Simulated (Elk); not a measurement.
**From one compound to its isoelectronic neighbours**

The nuclei carry fractional charges, and the cell as many electrons: an alchemical model of alloying.

The cell is held:

```
cell (Å)
  2.9039 0.0000 0.0000
  0.0000 2.9039 0.0000
  0.0000 0.0000 2.9039
atom  nuclear charge  fractional position
  1  30.46  0.0000 0.0000 0.0000
  2  28.54  0.5000 0.5000 0.5000
```

The cell is a prototype at a set volume, not relaxed; it needn't be the stable phase.

Computed with Elk 11.2.3 (with local patches); functional PBEsol, scalar-relativistic. Settings: a Γ-centred 12×12×12 k mesh, Fermi–Dirac smearing of 0.054 eV, R·Kmax = 7.5, lmax = 8, sphere radii Z=30.46 2.26, Z=28.54 2.26 bohr, no spin polarisation. Methods: all-electron APW+lo with Dirac cores.

Elk's basis wasn't converged run by run.

Atoms 1, 2 change charge, one up and one down. A fractional atom takes the basis of the next heavier element. N(EF) comes from the interpolated density of states, gaps from the mesh and a band path.

```json
{"charges": "27.46 (Co–Ni), 31.54 (Ga–Ge)", "gap (eV)": "0.00", "N(EF), interpolated DOS (states/eV/atom)": "?", "sphere electrons − Z, atom 1": "-0.927", "interstitial electrons": "2.571"}
{"charges": "27.96 (Co–Ni), 31.04 (Ga–Ge)", "gap (eV)": "0.00", "N(EF), interpolated DOS (states/eV/atom)": "0.52", "sphere electrons − Z, atom 1": "-0.922", "interstitial electrons": "2.457"}
{"charges": "28.46 (Ni–Cu), 30.54 (Zn–Ga)", "gap (eV)": "0.00", "N(EF), interpolated DOS (states/eV/atom)": "0.35", "sphere electrons − Z, atom 1": "-0.947", "interstitial electrons": "?"}
{"charges": "28.96 (Ni–Cu), 30.04 (Zn–Ga)", "gap (eV)": "0.00", "N(EF), interpolated DOS (states/eV/atom)": "0.26", "sphere electrons − Z, atom 1": "-1.002", "interstitial electrons": "2.244"}
{"charges": "29.46 (Cu–Zn), 29.54 (Cu–Zn)", "gap (eV)": "0.00", "N(EF), interpolated DOS (states/eV/atom)": "0.23", "sphere electrons − Z, atom 1": "-1.094", "interstitial electrons": "2.206"}
{"charges": "29.96 (Cu–Zn), 29.04 (Cu–Zn)", "gap (eV)": "0.00", "N(EF), interpolated DOS (states/eV/atom)": "0.26", "sphere electrons − Z, atom 1": "-1.221", "interstitial electrons": "2.235"}
{"charges": "30.46 (Zn–Ga), 28.54 (Ni–Cu)", "gap (eV)": "0.00", "N(EF), interpolated DOS (states/eV/atom)": "0.33", "sphere electrons − Z, atom 1": "-1.366", "interstitial electrons": "2.320"}
```

(1) Fill in "N(EF), interpolated DOS (states/eV/atom)" for the row "27.46 (Co–Ni), 31.54 (Ga–Ge)".

(2) Give the missing entry: row "28.46 (Ni–Cu), 30.54 (Zn–Ga)", column "interstitial electrons".

Answers

(1) 0.85.

(2) 2.337.

Time and hardware: 7 timed runs behind this (inputs of 2 atoms) took 36 to 42 s of wall time each (median 39 s), on one thread of Arm Neoverse N1. Launch command: `OMP_NUM_THREADS=1 elk`. The hosts were shared with other jobs.
